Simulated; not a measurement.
**CrB: the effect of Hubbard term**

Crystal: CrB.

```
Cr B
1.0
     0.00000    2.07968    2.07968
     2.07968    0.00000    2.07968
     2.07968    2.07968    0.00000
Cr B
1 1
Direct
  0.50000 0.50000 0.50000
  0.00000 0.00000 0.00000
```

The cell was built by a generator and needn't be a form met in nature.

Alike in all runs:

```yaml
Program: an electronic-structure code
Task: band structure
Functional: r2SCAN
Potentials_or_basis: built-in PAW
Cutoff: "500 eV (not typed: the program's choice for these potentials)"
k_mesh: 11 × 11 × 11
Occupations: fermi-dirac, width 0.05 eV
Spin: collinear spin, ferromagnetic start
Starting_moments: "[3.0, 0.0] μB"
Path: "[[\"G\", \"X\", \"W\", \"K\", \"G\", \"L\", \"U\", \"W\", \"L\", \"K\"], [\"U\", \"X\"]]"
Points_for_each_segment_of_the_path: 14
Hubbard_projectors: ortho-atomic (the default)
Double_counting: fll (the default)
```

```tsv
Hubbard term	pressure (GPa)	moment (μB)
none	-1.3	0.61
Cr d U = 1 eV	4.7	1.05
Cr d U = 5 eV	?	?
Cr d U = 6 eV	51.2	2.55
Cr d U = 8 eV	66.6	2.84
```

Q: What does the run with Hubbard term Cr d U = 5 eV give?

A: Pressure 39.5 GPa; moment 2.22 μB.

Worked out: A parabola through the other rows of the pressure, of slope 8.63 GPa per eV there, gives 41.6 GPa, against the run's 39.5. A parabola through the other rows of the moment, of slope 0.234 μB per eV there, gives 2.34 μB, against the run's 2.22.

Caveats: the magnetic or orbital state may not be the lowest; a cell with one magnetic atom can't hold antiferromagnetic order, which such compounds often take; the PAW data sets come from PBE, with cores solved anew for the run's functional, which leaves a small shift of forces and pressure; the U is typed as a test and isn't derived for this compound (some runs); the pressure on the cell as given is tens of GPa (some runs).

Runs at the PBE level aren't shown here.

Wall time of the runs with 2 atoms in the input: r2SCAN band structure, 10 s; r2SCAN+U band structure (4 runs), 8 s to 2.5 min each. They ran on 2 threads of Arm Neoverse V1. Launch command: `dft run input.yaml --threads 2 --pin off --max-ram 5632MiB --backend cpu --events-out ev --progress --plain --runs-dir out`. Each time covers all that its run computed. The hosts were shared with other jobs. The program was a development build.
